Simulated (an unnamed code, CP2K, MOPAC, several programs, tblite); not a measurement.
**CaCd2O3 (ordering on rocksalt) from semi-empirical methods to plane-wave DFT**

An ordered 6-atom cell of CaCd2O3 on the rocksalt lattice (I4/mmm), relaxed with r2SCAN in the unnamed code, was computed with several methods. It is tetragonal, I4/mmm (No. 139); conventional cell a = 3.356 Å, c = 14.112 Å, 13.25 Å³ an atom. Around Ca lie 6 O at 2.37 Å; around O lie 5 Cd at 2.32–2.37 Å and 1 Ca at 2.37 Å; around Cd lie 6 O at 2.32–2.37 Å; around O lie 2 Cd at 2.37 Å and 4 Ca at 2.37 Å. (Calculated; spin-unpolarised; the phase may be known or hypothetical.)

```cif
data_structure
_symmetry_space_group_name_H-M 'P 1'
_symmetry_Int_Tables_number 1
_cell_length_a 7.4446
_cell_length_b 7.4446
_cell_length_c 7.4446
_cell_angle_alpha 153.945
_cell_angle_beta 153.945
_cell_angle_gamma 37.180
_cell_volume 79.49
loop_
_atom_site_label
_atom_site_type_symbol
_atom_site_fract_x
_atom_site_fract_y
_atom_site_fract_z
_atom_site_occupancy
Ca1 Ca 0.00000 0.00000 0.00000 1
O1 O 0.83229 0.83229 0.00000 1
Cd1 Cd 0.33201 0.33201 0.00000 1
O2 O 0.16771 0.16771 0.00000 1
Cd2 Cd 0.66799 0.66799 0.00000 1
O3 O 0.50000 0.50000 0.00000 1
```

Gaps and times are for a single point on this cell; volume and bulk modulus come from each method's own relaxation or energy curve at fixed shape, which is too stiff where a cell has free coordinates or axes. Times are rough, from shared hosts (Arm Neoverse V2), and each method has its own mesh and cell size. A dagger marks a closed or tiny gap in a crystal that DFT finds insulating: a failure of the method or a wrong SCF state. A double dagger marks a value from a curve with shape and coordinates held. PM6 (MOPAC), PM7 (MOPAC), GFN1-xTB (tblite), GFN2-xTB (tblite) treat a cluster of cells at its zone centre, which samples few k points: where these miss a band edge, the gap comes out too large for that reason alone. Gaps from k meshes are read at a limited set of points (mesh, symmetry points, PBE's band edges), so each method's own least gap may be somewhat smaller. xTB and the PM methods were fitted mostly to molecules, and can miss a solid's gap by electronvolts. Minimal bases can be far off for gaps. d marks a direct gap, i an indirect one (no mark: not told apart), a dash a value that wasn't computed or didn't pass its checks.

```json
{"method": "light PBE (260 eV, its own mesh)", "kind": "light plane-wave", "gap (eV)": "0.45 i", "own volume (Å³/atom)": "–", "bulk modulus (GPa)": "–", "atoms computed": "6", "processor time": "2.3 s"}
{"method": "GFN1-xTB (tblite)", "kind": "tight binding", "gap (eV)": "0.00†", "own volume (Å³/atom)": "13.37‡", "bulk modulus (GPa)": "61‡", "atoms computed": "108", "processor time": "–"}
{"method": "PM7 (MOPAC)", "kind": "semi-empirical", "gap (eV)": "1.71", "own volume (Å³/atom)": "–", "bulk modulus (GPa)": "–", "atoms computed": "108", "processor time": "–"}
{"method": "GFN2-xTB (tblite)", "kind": "tight binding", "gap (eV)": "0.00†", "own volume (Å³/atom)": "–", "bulk modulus (GPa)": "–", "atoms computed": "108", "processor time": "–"}
{"method": "PBE", "kind": "semilocal", "gap (eV)": "0.49 i", "own volume (Å³/atom)": "13.71", "bulk modulus (GPa)": "118‡", "atoms computed": "6", "processor time": "20 s"}
{"method": "PM6 (MOPAC)", "kind": "semi-empirical", "gap (eV)": "2.36", "own volume (Å³/atom)": "–", "bulk modulus (GPa)": "–", "atoms computed": "108", "processor time": "–"}
{"method": "r2SCAN", "kind": "semilocal", "gap (eV)": "1.00 i", "own volume (Å³/atom)": "13.25", "bulk modulus (GPa)": "136‡", "atoms computed": "6", "processor time": "48 s"}
{"method": "PBE/SZV (CP2K)", "kind": "small basis", "gap (eV)": "overlap 0.27†", "own volume (Å³/atom)": "–", "bulk modulus (GPa)": "–", "atoms computed": "6", "processor time": "–"}
{"method": "PBE/DZVP (CP2K)", "kind": "small basis", "gap (eV)": "0.44 i", "own volume (Å³/atom)": "13.91‡", "bulk modulus (GPa)": "116‡", "atoms computed": "6", "processor time": "–"}
```

Against r2SCAN (1.00 eV) and with closed or daggered gaps left aside, the nearest gap at the points sampled is that of PBE (-0.51 eV) and the farthest that of PM6 (MOPAC) (+1.36 eV). r2SCAN is only a yardstick of convenience: semilocal gaps usually lie below measured ones, which GLLB-SC and hybrids aim to mend.

Volumes against r2SCAN's: PBE +3.5 %.

Runs without a result: GLLB-SC (GPAW) (single point, out of time).

The runs are scalar-relativistic, without spin-orbit coupling.
